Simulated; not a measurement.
Computed with an electronic-structure code, DFT PBE, scalar-relativistic, plane waves, PAW. Settings: cutoff 420 eV, Γ-centred meshes spaced at most about 0.3 Å⁻¹, and about 0.25 Å⁻¹ or finer for metals (2π included), Gaussian smearing. No spin polarisation.

Each guess is relaxed in cell and atoms at zero pressure, on a coarse mesh first where it starts far from rest and then on a converged one. The steps can't lower the symmetry of the start, but it can rise. Energies are static (0 K, no zero-point motion).

Two unrelaxed guesses for Si4N:

A.

```
Si N
1.0
     4.81613    0.00000    0.00000
    -2.40807    4.17089    0.00000
     0.00000    0.00000    3.44414
Si N
4 1
Direct
  0.37704 0.00000 0.00000
  0.00000 0.37704 0.00000
  0.62296 0.62296 0.00000
  0.00000 0.00000 0.00000
  0.00000 0.00000 0.50000
```

B.

```
Si N
1.0
     2.64623    1.52780    3.14017
    -2.64623    1.52780    3.14017
     0.00000   -3.05560    3.14017
Si N
4 1
Direct
  0.66713 0.09703 0.66713
  0.66713 0.66713 0.09703
  0.09703 0.66713 0.66713
  0.38295 0.38295 0.38295
  0.08826 0.08826 0.08826
```

Question: Where do they end, and which end is lower?

Answer: B ends lower, by 0.56 eV/atom. A: P-62m at 13.8 Å³/atom → P6/mmm at 15.7 Å³/atom; B: R3m at 15.2 Å³/atom → R3m at 13.9 Å³/atom. Counting Si atoms around N (those within 1.25 times the shortest such distance or 1.15 times the sum of covalent radii), the end of A has N 2 and the end of B has N 4. The end of B holds Si–Si units of three or more atoms (shortest 2.39 Å); in the end of A the shortest Si–Si distance is 2.63 Å, near bonding range too. End of A. Conventional cell: a = 5.257 Å, c = 3.273 Å. Around Si on a site of symmetry mmm lie 6 Si at 2.63 Å, 4 N at 3.10 Å and 2 Si at 3.27 Å; Si on a site of symmetry 6/mmm has 2 N at 1.64 Å and 6 Si at 2.63 Å; N is surrounded by 2 Si at 1.64 Å and 12 Si at 3.10 Å. End of B. Conventional cell: a = 6.706 Å, c = 5.356 Å. Si on a site of symmetry m is surrounded by 1 N at 1.88 Å and 1 Si at 2.39 Å; Si on a site of symmetry 3m has 1 N at 1.78 Å and 3 Si at 2.39 Å; around N lie 4 Si at 1.78–1.88 Å.

Ends held by symmetry can be saddle points. Neither end is the lowest form computed: that has space group P1 (No. 1) and lies 101 meV/atom below the better end. Even the lowest of the cells shown lies +0.19 eV/atom against the elements. Some types were kept out of the candidates beforehand, so the set may lack a known form.
